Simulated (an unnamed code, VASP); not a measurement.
# Ti8HO (OH/Ti(0001)) in two plane-wave programs, part 2 of 2

Aim: how closely do two programs agree when they are given the same cell, functional and k mesh? Of the first pair: The structure shown is the start of the unnamed-code relaxation below; VASP solves that cell, so the two are compared at the walk's first step.

VASP 6.6.1 and the unnamed code.

So far: Set-up; the unnamed code: relaxation, PBE.

## 3. VASP: single point, PBE, start cell, pair 1

Level of this step: PBE, no spin polarisation; plane waves and PAW (Ti_sv, O, H) (VASP).

The same cell, functional, mesh and smearing now go to VASP, with its own data sets.

Lines of VASP's logs that name or quote its potential files are left out.

Contents of INCAR:

```
SYSTEM = Ti8HO
PREC = Accurate
ENCUT = 520
EDIFF = 1E-06
NELM = 120
ISMEAR = -1
SIGMA = 0.1
LREAL = .FALSE.
ALGO = Normal
GGA = PE
NBANDS = 127
LASPH = .TRUE.
LORBIT = 11
LWAVE = .FALSE.
LCHARG = .FALSE.
ISIF = 2
LDIPOL = .TRUE.
IDIPOL = 3
DIPOL = 0.5 0.5 0.497
LVHAR = .TRUE.
GGA_COMPAT = .FALSE.
NELMDL = -8
KPAR = 4
```

Contents of POSCAR:

```
Ti8HO
1.0
    5.9000000000      0.0000000000      0.0000000000
    2.9500000000      5.1095498824      0.0000000000
    0.0000000000      0.0000000000     27.3867978225
Ti O H
16 2 2
Direct
    0.3333333621      0.3333332758      0.3286254953
    1.0000000000      0.0000000000      0.4141521062
    0.3333333621      0.3333332758      0.5021618113
    1.0000000000      0.0000000000      0.5813486886
    0.3333333563      0.8333332873      0.3286254953
    0.9999999942      0.5000000115      0.4141521062
    0.3333333563      0.8333332873      0.5021618113
    0.9999999942      0.5000000115      0.5813486886
    0.8333333621      0.3333332758      0.3286254953
    0.5000000000      0.0000000000      0.4141521062
    0.8333333621      0.3333332758      0.5021618113
    0.5000000000      0.0000000000      0.5813486886
    0.8333333563      0.8333332873      0.3286254953
    0.4999999942      0.5000000115      0.4141521062
    0.8333333563      0.8333332873      0.5021618113
    0.4999999942      0.5000000115      0.5813486886
    0.3333333621      0.3333332758      0.6355908461
    0.8333333621      0.3333332758      0.6355908461
    0.3333333621      0.3333332758      0.6713745111
    0.8333333621      0.3333332758      0.6713745111
```

Contents of KPOINTS:

```
Automatic mesh
0
Gamma
6 6 1
0 0 0
```

Potentials, in the order of the species: Ti_sv, O and H (PBE family, release 64).

Run with:

```sh
mpirun -np 4 vasp_std
```

Numbers of over 12 decimals in the logs are rounded to 6 here.

The program printed:

```text
[banner, memory and clock lines left out]
running    4 mpi-ranks, on    1 nodes
 distrk:  each k-point on    1 cores,    4 groups
 distr:  one band on    1 cores,    1 groups

 POSCAR found type information on POSCAR TiO H
 POSCAR found :  3 types and      20 ions
|                                                                             |
|               ----> ADVICE to this user running VASP <----                  |
|                                                                             |
|     You have a (more or less) 'large supercell' and for larger cells it     |
|     might be more efficient to use real-space projection operators.         |
|     Therefore, try LREAL= Auto in the INCAR file.                           |
|     Mind: For very accurate calculation, you might also keep the            |
|     reciprocal projection scheme (i.e. LREAL=.FALSE.).                      |
|                                                                             |

 LDA part: xc-table for (Slater+PW92), standard interpolation
 POSCAR, INCAR and KPOINTS ok, starting setup
 FFT: planning ... GRIDC
 FFT: planning ... GRID_SOFT
 FFT: planning ... GRID
 WAVECAR not read
 entering main loop
       N       E                     dE             d eps       ncg     rms          rms(c)
DAV:   1     0.274522968696E+04    0.27452E+04   -0.10923E+05  3798   0.163E+03
DAV:   2     0.268319290876E+03   -0.24769E+04   -0.24197E+04  3409   0.532E+02
DAV:   3    -0.894725292681E+02   -0.35779E+03   -0.34685E+03  5252   0.178E+02
DAV:   4    -0.162785635921E+03   -0.73313E+02   -0.72239E+02  4716   0.653E+01
DAV:   5    -0.170319625026E+03   -0.75340E+01   -0.75053E+01  5220   0.202E+01
DAV:   6    -0.170591078297E+03   -0.27145E+00   -0.27086E+00  5223   0.428E+00
DAV:   7    -0.170601034604E+03   -0.99563E-02   -0.99340E-02  5260   0.723E-01
DAV:   8    -0.170601492521E+03   -0.45792E-03   -0.45743E-03  5213   0.146E-01    0.361E+01
DAV:   9    -0.253744337346E+03   -0.83143E+02   -0.47993E+02  5103   0.813E+01    0.685E+01
DAV:  10    -0.267594378350E+03   -0.13850E+02   -0.17672E+03  4982   0.642E+01    0.689E+01
DAV:  11    -0.162865975207E+03    0.10473E+03   -0.54303E+02  5093   0.504E+01    0.417E+01
DAV:  12    -0.151883528579E+03    0.10982E+02   -0.25472E+02  4908   0.351E+01    0.252E+01
DAV:  13    -0.146452115601E+03    0.54314E+01   -0.58472E+01  4756   0.190E+01    0.113E+01
DAV:  14    -0.146104646664E+03    0.34747E+00   -0.71987E+00  4716   0.652E+00    0.103E+01
[...]
DAV:  34    -0.143869013660E+03   -0.21084E-04   -0.81454E-06  2972   0.897E-03    0.821E-03
DAV:  35    -0.143869027168E+03   -0.13508E-04   -0.21716E-06  2604   0.459E-03    0.653E-03
DAV:  36    -0.143869041887E+03   -0.14719E-04   -0.14193E-06  2500   0.338E-03    0.564E-03
DAV:  37    -0.143869053408E+03   -0.11521E-04   -0.12559E-06  2452   0.259E-03    0.347E-03
DAV:  38    -0.143869061588E+03   -0.81793E-05   -0.95428E-07  2412   0.219E-03    0.150E-03
DAV:  39    -0.143869067697E+03   -0.61093E-05   -0.71050E-07  2380   0.180E-03    0.366E-04
DAV:  40    -0.143869069162E+03   -0.14652E-05   -0.21015E-07  2132   0.132E-03    0.260E-04
DAV:  41    -0.143869069900E+03   -0.73812E-06   -0.12885E-07  2036   0.883E-04
   1 F= -.14386907E+03 E0= -.14339499E+03  d E =-.948152E+00
```

Hardware: 4 MPI ranks of AMD EPYC 7R43 (Zen 3), shared host.

Parts of OUTCAR (step 3):

```text
ion  position               nearest neighbor table
   1  0.333  0.333  0.329-  10 2.90  14 2.90   6 2.90
   2  0.000  0.000  0.414-   9 2.90   5 2.90  13 2.90
   3  0.333  0.333  0.502-  12 2.76  16 2.76   8 2.76
   4  0.000  0.000  0.581-  18 2.26  11 2.76   7 2.76  15 2.76
   5  0.333  0.833  0.329-  14 2.90   2 2.90  10 2.90
   6  1.000  0.500  0.414-  13 2.90   9 2.90   1 2.90
   7  0.333  0.833  0.502-  16 2.76   4 2.76  12 2.76
   8  1.000  0.500  0.581-  18 2.26  17 2.26  15 2.76  11 2.76   3 2.76
   9  0.833  0.333  0.329-   2 2.90   6 2.90  14 2.90
  10  0.500  0.000  0.414-   1 2.90  13 2.90   5 2.90
  11  0.833  0.333  0.502-   4 2.76   8 2.76  16 2.76
  12  0.500  0.000  0.581-  17 2.26   3 2.76  15 2.76   7 2.76
  13  0.833  0.833  0.329-   6 2.90  10 2.90   2 2.90
  14  0.500  0.500  0.414-   5 2.90   1 2.90   9 2.90
  15  0.833  0.833  0.502-   8 2.76  12 2.76   4 2.76
  16  0.500  0.500  0.581-  17 2.26  18 2.26   7 2.76   3 2.76  11 2.76
  17  0.333  0.333  0.636-  19 0.98  12 2.26  16 2.26   8 2.26
  18  0.833  0.333  0.636-  20 0.98   4 2.26   8 2.26  16 2.26
  19  0.333  0.333  0.671-  17 0.98
  20  0.833  0.333  0.671-  18 0.98

  LATTYP: Found a hexagonal cell.
 ALAT       =     5.9000000001
 C/A-ratio  =     4.6418301394

 Subroutine GETGRP returns: Found  2 space group operations
 (whereof  2 operations were pure point group operations)

The static configuration has the point symmetry C_1h.

 Found     13 irreducible k-points:

   k-points           NKPTS =     13   k-points in BZ     NKDIM =     13   number of bands    NBANDS=    127

   dimension x,y,z NGX =    48 NGY =   48 NGZ =  210
   dimension x,y,z NGXF=    96 NGYF=   96 NGZF=  420

   ENCUT  =  520.0 eV  38.22 Ry    6.18 a.u.  10.97 10.97 50.92*2*pi/ulx,y,z

   NELECT =     206.0000    total number of electrons

 k-points in reciprocal lattice and weights: Automatic mesh
   0.00000000  0.00000000  0.00000000       0.028
   0.16666667  0.00000000  0.00000000       0.111
   0.00000000  0.16666667  0.00000000       0.056
   0.33333333  0.00000000  0.00000000       0.111
   0.00000000  0.33333333  0.00000000       0.056
   0.50000000  0.00000000  0.00000000       0.056
   0.00000000  0.50000000  0.00000000       0.028
   0.33333333  0.16666667  0.00000000       0.056
   0.16666667  0.33333333  0.00000000       0.111
   0.50000000  0.16666667  0.00000000       0.111
   0.33333333  0.50000000  0.00000000       0.111
  -0.16666667  0.33333333  0.00000000       0.111
  -0.33333333  0.33333333  0.00000000       0.056

 dipolmoment           0.000000      0.000000     -0.373338 electrons x Angstroem

 average (electrostatic) potential at core
       1 -80.0493       2 -79.8720       3 -79.7995       4 -80.0759       5 -80.0477
       6 -79.8671       7 -79.8225       8 -80.1563       9 -80.0493      10 -79.8720
      11 -79.7995      12 -80.0759      13 -80.0477      14 -79.8671      15 -79.8225
      16 -80.1563      17 -76.3092      18 -76.3092      19 -40.5878      20 -40.5878

 E-fermi :   0.9438

 k-point     1 :       0.0000    0.0000    0.0000
  band No.  band energies     occupation
    ...
     95       0.2095      1.99871
     96       0.2498      1.99806
     97       0.2764      1.99748
     98       0.7536      1.74022
     99       0.9752      0.84419
    100       1.0929      0.36750
    101       1.1618      0.20304
    102       1.1695      0.18941
    103       1.3612      0.03032
    104       1.4229      0.01646
    ...

 k-point     2 :       0.1667    0.0000    0.0000
  band No.  band energies     occupation
    ...
     95       0.2071      1.99874
     96       0.2671      1.99770
     97       0.2917      1.99706
     98       0.6861      1.85875
     99       0.9429      1.00458
    100       1.0762      0.42013
    101       1.0892      0.37882
    102       1.1099      0.31913
    103       1.1902      0.15675
    104       1.2869      0.06265
    ...

 k-point     3 :       0.0000    0.1667    0.0000
  band No.  band energies     occupation
    ...
     95       0.2351      1.99833
     96       0.2482      1.99810
     97       0.2794      1.99740
     98       0.6887      1.85523
     99       0.9367      1.03558
    100       1.0638      0.46279
    101       1.0906      0.37454
    102       1.1021      0.34061
    103       1.1731      0.18340
    104       1.2847      0.06401
    ...

  Total       -6.6024605     -6.8372410    -10.4510041      0.0000000     -0.9273732      0.0000000
  in kB      -12.8126949    -13.2683086    -20.2811553      0.0000000     -1.7996548      0.0000000
  external PRESSURE =     -15.4540529 kB  Pullay stress =       0.0000000 kB

  energy-cutoff  :      520.00
  volume of cell :      825.61
      direct lattice vectors                 reciprocal lattice vectors
     5.900000000  0.000000000  0.000000000     0.169491525 -0.097855978  0.000000000
     2.950000000  5.109549882  0.000000000     0.000000000  0.195711956  0.000000000
     0.000000000  0.000000000 27.386797823     0.000000000  0.000000000  0.036513944

 POSITION                                       TOTAL-FORCE (eV/Angst)
 -----------------------------------------------------------------------------------
      2.95000      1.70318      9.00000         0.000000      0.001663      0.610546
      0.00000      0.00000     11.34230         0.000000     -0.020427     -0.559563
      2.95000      1.70318     13.75260        -0.000000     -0.049659     -0.228871
      0.00000      0.00000     15.92128         0.000000      0.354639      0.555003
      4.42500      4.25796      9.00000         0.000000     -0.003374      0.610618
      7.37500      2.55477     11.34230         0.000000      0.016566     -0.593556
      4.42500      4.25796     13.75260        -0.000000      0.057488     -0.312641
      7.37500      2.55477     15.92128         0.000000     -0.042572      1.707682
      5.90000      1.70318      9.00000         0.000000      0.001663      0.610546
      2.95000      0.00000     11.34230         0.000000     -0.020427     -0.559563
      5.90000      1.70318     13.75260        -0.000000     -0.049659     -0.228871
      2.95000      0.00000     15.92128         0.000000      0.354639      0.555003
      7.37500      4.25796      9.00000         0.000000     -0.003374      0.610618
      4.42500      2.55477     11.34230         0.000000      0.016566     -0.593556
      7.37500      4.25796     13.75260        -0.000000      0.057488     -0.312641
      4.42500      2.55477     15.92128         0.000000     -0.042572      1.707682
      2.95000      1.70318     17.40680         0.000000     -0.304803     -1.294430
      5.90000      1.70318     17.40680         0.000000     -0.304803     -1.294430
      2.95000      1.70318     18.38680        -0.000000     -0.009520     -0.494788
      5.90000      1.70318     18.38680        -0.000000     -0.009520     -0.494788
 -----------------------------------------------------------------------------------
    total drift:                                0.000004     -0.000031      0.000570

  FREE ENERGIE OF THE ION-ELECTRON SYSTEM (eV)
  ---------------------------------------------------
  free  energy   TOTEN  =      -143.8690699003 eV

  energy  without entropy=     -142.9209182699  energy(sigma->0) =     -143.39499409

 vacuum level on the upper side and lower side of the slab         3.117         5.357

 total charge
# of ion       s       p       d       tot
------------------------------------------
    1        2.247   6.063   1.870  10.180
    2        2.242   6.115   1.858  10.215
    3        2.251   6.133   1.877  10.261
    4        2.237   6.086   1.915  10.238
    5        2.247   6.063   1.871  10.181
    6        2.242   6.116   1.857  10.215
    7        2.252   6.130   1.877  10.259
    8        2.220   6.104   1.898  10.222
    9        2.247   6.063   1.870  10.180
   10        2.242   6.115   1.858  10.215
   11        2.251   6.133   1.877  10.261
   12        2.237   6.086   1.915  10.238
   13        2.247   6.063   1.871  10.181
   14        2.242   6.116   1.857  10.215
   15        2.252   6.130   1.877  10.259
   16        2.220   6.104   1.898  10.222
   17        1.548   3.538   0.000   5.085
   18        1.548   3.538   0.000   5.085
   19        0.608   0.115   0.000   0.723
   20        0.608   0.115   0.000   0.723
--------------------------------------------------
tot         40.190 104.923  30.045 175.158

[... 3 further parts left out ...]
```

This run has no spin polarisation, so a moment on Ti, if there is one, isn't seen.

## 4. Differences

Known differences besides the potentials themselves: the cutoff is 420 eV in the unnamed code and 520 eV in VASP. Total energies have different zeros and are not compared.

Forces on 9 of the 20 atoms, those with the largest forces and the largest differences (eV/Å; atoms numbered as in POSCAR):

```
atom        unnamed x, y, z           VASP x, y, z
 Ti4    0.000, 0.361, 0.569    0.000, 0.355, 0.555
 Ti5   0.000, -0.003, 0.600   0.000, -0.003, 0.611
 Ti8   0.000, -0.048, 1.724   0.000, -0.043, 1.708
Ti12    0.000, 0.361, 0.569    0.000, 0.355, 0.555
Ti16   0.000, -0.048, 1.724   0.000, -0.043, 1.708
 O17  0.000, -0.305, -1.211  0.000, -0.305, -1.294
 O18  0.000, -0.305, -1.211  0.000, -0.305, -1.294
 H19  0.000, -0.010, -0.589  0.000, -0.010, -0.495
 H20  0.000, -0.010, -0.589  0.000, -0.010, -0.495
```

The forces differ by 24 meV/Å r.m.s., which is 4.9 % of the r.m.s. force of 0.481 eV/Å (both taken over all components). Where the cell holds vacuum, a pressure given here is an average over it and none of the material.

## 5. The unnamed code: relaxation, PBE

This run makes the geometry at which the two programs are then compared.

The structure compared here is the end of the unnamed-code relaxation.

This is the run of step 2 again, met here at its other cell.

## 6. VASP: single point, PBE, relaxed atoms in a fixed cell, pair 2

The same cell, functional, mesh and smearing now go to VASP, with its own data sets.

INCAR, as its differences from that of step 3:

```diff
@@ -18,3 +18,3 @@
 IDIPOL = 3
-DIPOL = 0.5 0.5 0.497
+DIPOL = 0.5 0.5 0.496
 LVHAR = .TRUE.
```

Contents of POSCAR:

```
Ti8HO
1.0
    5.9000000000      0.0000000000      0.0000000000
    2.9500000000      5.1095498824      0.0000000000
    0.0000000000      0.0000000000     27.3867978225
Ti O H
16 2 2
Direct
    0.3333333334      0.3333333333      0.3286254953
    0.0000000000      0.0000000000      0.4141521061
    0.3289900571      0.3420198858      0.5030194118
    0.0018500540      0.9962998920      0.5799172500
    0.3333333334      0.8333333333      0.3286254953
    0.0000000000      0.5000000000      0.4141521061
    0.3355769094      0.8288461812      0.5000603435
    0.9930203438      0.5139593125      0.5868843816
    0.8333333334      0.3333333333      0.3286254953
    0.5000000000      0.0000000000      0.4141521061
    0.8289900571      0.3420198858      0.5030194118
    0.5018500540      0.9962998920      0.5799172500
    0.8333333334      0.8333333333      0.3286254953
    0.5000000000      0.5000000000      0.4141521061
    0.8355769094      0.8288461812      0.5000603435
    0.4930203438      0.5139593125      0.5868843816
    0.3478543395      0.3042913210      0.6293907250
    0.8478543395      0.3042913210      0.6293907250
    0.3621126588      0.2757746824      0.6645307538
    0.8621126588      0.2757746824      0.6645307538
```

KPOINTS is that of step 3.

Run with:

```sh
mpirun -np 4 vasp_std
```

The program printed:

```text
[banner, memory and clock lines left out]
running    4 mpi-ranks, on    1 nodes
[...]
[... a notice as in an earlier step ...]

 LDA part: xc-table for (Slater+PW92), standard interpolation
 POSCAR, INCAR and KPOINTS ok, starting setup
[...]
entering main loop
       N       E                     dE             d eps       ncg     rms          rms(c)
DAV:   1     0.275573794168E+04    0.27557E+04   -0.10919E+05  3750   0.163E+03
DAV:   2     0.268794368810E+03   -0.24869E+04   -0.24283E+04  3408   0.532E+02
DAV:   3    -0.912317894177E+02   -0.36003E+03   -0.34971E+03  5252   0.179E+02
DAV:   4    -0.162793374311E+03   -0.71562E+02   -0.70451E+02  4684   0.649E+01
[...]
DAV:  40    -0.144471440383E+03   -0.27603E-05   -0.27770E-07  2228   0.131E-03    0.460E-04
DAV:  41    -0.144471441746E+03   -0.13630E-05   -0.18612E-07  2132   0.917E-04    0.295E-04
DAV:  42    -0.144471441929E+03   -0.18254E-06   -0.64900E-08  1972   0.759E-04
   1 F= -.14447144E+03 E0= -.14400537E+03  d E =-.932135E+00
```

OUTCAR, selected parts (step 6):

```text
  Total       -7.1573352     -5.5331429     -5.7134848      0.0000000     -0.0238935      0.0000000
  in kB      -13.8894813    -10.7375836    -11.0875541      0.0000000     -0.0463677      0.0000000
  external PRESSURE =     -11.9048730 kB  Pullay stress =       0.0000000 kB

 POSITION                                       TOTAL-FORCE (eV/Angst)
 -----------------------------------------------------------------------------------
      2.95000      1.70318      9.00000         0.000000     -0.022962      0.612022
      0.00000      0.00000     11.34230         0.000000      0.060923     -0.685755
      2.95000      1.74757     13.77609         0.000000      0.002731      0.000789
      2.95000      5.09064     15.88208         0.000000     -0.021170     -0.027089
      4.42500      4.25796      9.00000        -0.000000      0.021567      0.587667
      1.47500      2.55477     11.34230         0.000000     -0.057113     -0.495613
      4.42500      4.23503     13.69505         0.000000     -0.004132      0.001772
      7.37500      2.62610     16.07288         0.000000      0.020112     -0.025697
      5.90000      1.70318      9.00000         0.000000     -0.022962      0.612022
      2.95000      0.00000     11.34230         0.000000      0.060923     -0.685755
      5.90000      1.74757     13.77609         0.000000      0.002731      0.000789
      5.90000      5.09064     15.88208         0.000000     -0.021170     -0.027089
      7.37500      4.25796      9.00000        -0.000000      0.021567      0.587667
      4.42500      2.55477     11.34230         0.000000     -0.057113     -0.495613
[...]
-----------------------------------------------------------------------------------
    total drift:                               -0.000005      0.000151     -0.000217

  FREE ENERGIE OF THE ION-ELECTRON SYSTEM (eV)
  ---------------------------------------------------
  free  energy   TOTEN  =      -144.4714419290 eV

  energy  without entropy=     -143.5393067982  energy(sigma->0) =     -144.00537436

[... 2 parts as in an earlier step ...]

[... 1 further part left out ...]
[key lines of the parts left out:]
E-fermi :   0.9475
```

## 7. Side by side

Both answers:

```
                                   quantity  unnamed  VASP  difference
 work function, lower of the two faces (eV)    2.24  2.23        0.00
work function, higher of the two faces (eV)    4.42  4.42        0.00
```

Forces on 10 of the 20 atoms, those with the largest forces and the largest differences (eV/Å; atoms numbered as in POSCAR):

```
atom        unnamed x, y, z           VASP x, y, z
 Ti1   0.000, -0.023, 0.602   0.000, -0.023, 0.612
 Ti2   0.000, 0.062, -0.685   0.000, 0.061, -0.686
 Ti5    0.000, 0.022, 0.577    0.000, 0.022, 0.588
 Ti9   0.000, -0.023, 0.602   0.000, -0.023, 0.612
Ti10   0.000, 0.062, -0.685   0.000, 0.061, -0.686
Ti13    0.000, 0.022, 0.577    0.000, 0.022, 0.588
Ti14  0.000, -0.058, -0.495  0.000, -0.057, -0.496
 O17   0.000, -0.004, 0.012   0.000, 0.012, -0.058
 H19   0.000, 0.001, -0.009   0.000, -0.012, 0.090
 H20   0.000, 0.001, -0.009   0.000, -0.012, 0.090
```

The forces differ by 24 meV/Å r.m.s., which is 10.8 % of the r.m.s. force of 0.220 eV/Å (both taken over all components). Where the cell holds vacuum, a pressure given here is an average over it and none of the material.

## 8. Summary of results

```
r.m.s. force difference (single point, PBE, start cell, pair 1)                    : 4.9 % of the r.m.s. force
r.m.s. force difference (single point, PBE, relaxed atoms in a fixed cell, pair 2) : 11 % of the r.m.s. force
```

**Reading.** The r.m.s. force difference is 11 % of the r.m.s. force (single point, PBE, relaxed atoms in a fixed cell, pair 2), beyond the 3 % picked in this series as the mark of a large difference. What causes the difference of the single point, PBE, start cell, pair 1 pair stays open here. What causes the difference of the single point, PBE, relaxed atoms in a fixed cell, pair 2 pair stays open here. VASP runs on this material, other cells and data sets included, that failed, so that no pair exists: single point, PBE (timeout). Such differences can come from data sets, numerical settings and the points named under the comparisons, not from the functional's error against experiment.

[Lines on the potential files, build, host, timing and source positions are cut from VASP's logs without a mark.]

[Logs are printed without paths, hosts, clocks, repeated set-up lines and the standing remarks that a program may print on its own settings, such as how far it seeks lower states.]

[Hosts, paths, dates, database ids (printed as entryN), source tags and the programs' standing remarks are cut or masked in the printed files.]

[VASP runs that did not converge can be left out without a line of their own.]
